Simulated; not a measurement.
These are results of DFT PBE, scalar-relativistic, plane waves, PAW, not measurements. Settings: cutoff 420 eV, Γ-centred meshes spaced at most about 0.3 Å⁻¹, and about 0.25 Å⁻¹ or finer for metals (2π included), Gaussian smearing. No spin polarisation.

These are static total energies at zero pressure.

Task: Order these relaxed structures of InP₂N₃ by energy, lowest first, with the energy over the lowest of them.
A.

```
CELL_PARAMETERS angstrom
5.33283 0.00000 0.00000
-2.66641 4.61837 0.00000
0.00000 0.00000 2.64165
ATOMIC_POSITIONS crystal
In 0.00000 0.00000 0.00000
P 0.33333 0.66667 0.00000
P 0.66667 0.33333 0.00000
N 0.50000 0.00000 0.50000
N 0.50000 0.50000 0.50000
N 0.00000 0.50000 0.50000
```

B.

```
CELL_PARAMETERS angstrom
2.99594 0.00000 0.00000
0.00000 2.99594 0.00000
0.00000 0.00000 11.29571
ATOMIC_POSITIONS crystal
In 0.50000 0.50000 0.16996
P 0.00000 0.00000 0.91419
P 0.50000 0.50000 0.72463
N 0.00000 0.00000 0.75575
N 0.00000 0.00000 0.05436
N 0.50000 0.50000 0.88110
```

C.

```
CELL_PARAMETERS angstrom
3.34858 -1.57986 0.00000
3.34858 1.57986 0.00000
-1.98748 0.00000 7.53939
ATOMIC_POSITIONS crystal
In 0.50000 0.50000 0.50000
P 0.95592 0.95592 0.15179
P 0.04408 0.04408 0.84821
N 0.50000 0.50000 0.00000
N 0.87405 0.87405 0.65686
N 0.12595 0.12595 0.34314
```

Result: C (0 meV/atom), B (24 meV/atom), A (499 meV/atom). Forms: C C2/m; B P4mm; A P6/mmm. Counting N atoms around In and P (those within 1.25 times the shortest such distance or 1.15 times the sum of covalent radii; a plus sign parts nearer from farther groups; the shortest distance is added where it is long for a bond; a slash parts the counts of unlike sites): C has In 6, P 1+2; B has In 4, P 1+1/1+4; A has In 12 from 3.0 Å, P 6. All come from invented guesses. Even the lowest of the cells shown lies +0.59 eV/atom against the elements.

The k mesh leaves some 4 meV/atom of noise in the energy of each metallic cell. Weakly bound directions are ill-defined at this level, which has no dispersion term (P4mm), and this can change margins and order among such cells. Cells relaxed within their symmetry can be saddle points. Some candidate types were left out of the draw beforehand, so a known form may be missing.
